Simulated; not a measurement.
# How far is PAW off for CdO?

```xyz
2
Lattice="0.0000 2.5671 2.5671 2.5671 0.0000 2.5671 2.5671 2.5671 0.0000" Properties=species:S:1:pos:R:3 pbc="T T T"
Cd    0.0000    0.0000    0.0000
O     1.2835    1.2835    1.2835
```

Atoms are numbered in the order listed.

The structure comes from a relaxation in the same program, started in the zincblende type, and has space group F-43m. Whether it is a known phase or the ground state wasn't checked.

All numbers are computed: DFT, PBE, PAW with the program's default frozen-core files, scalar-relativistic; DFT, PBE, all-electron LAPW, scalar-relativistic.

For PAW: a Γ-centred 13×13×13 k mesh, Fermi–Dirac smearing of 0.05 eV, cutoff 420 eV, no spin polarisation. LAPW targets a basis error of 0.5 meV/atom. The runs share mesh, smearing and spin set-up. Plane-wave (PAW) pressures include the program's estimate of the Pulay term.

Stress and pressure are positive in compression.

Levels count from the Fermi level.

PAW results:

| quantity | PAW |
| --- | --- |
| pressure (GPa) | 0.01 |
| highest filled level at L (eV) | -0.779 |
| lowest empty level at L (eV) | 4.026 |
| highest filled level at Γ (eV) | -0.155 |
| lowest empty level at Γ (eV) | 11.917 |
| highest filled level at U (eV) | -1.453 |
| lowest empty level at U (eV) | 5.862 |

Q: What does LAPW (all electrons) give for the same quantities?

A: 
| quantity | LAPW |
| --- | --- |
| pressure (GPa) | 0.08 |
| highest filled level at L (eV) | -0.779 |
| lowest empty level at L (eV) | 4.027 |
| highest filled level at Γ (eV) | -0.155 |
| lowest empty level at Γ (eV) | 11.922 |
| highest filled level at U (eV) | -1.452 |
| lowest empty level at U (eV) | 5.863 |

Timing: of two timed runs behind this (inputs of 2 atoms), the shorter needed 18 s of wall time and the longer 50 s, on one thread of Arm Neoverse V2. Launch command: `dft run input.yaml --threads 1 --pin off --max-ram 2048MiB --backend cpu --events-out ev --progress --plain --runs-dir out`. The hosts were shared, and the program was a development build.
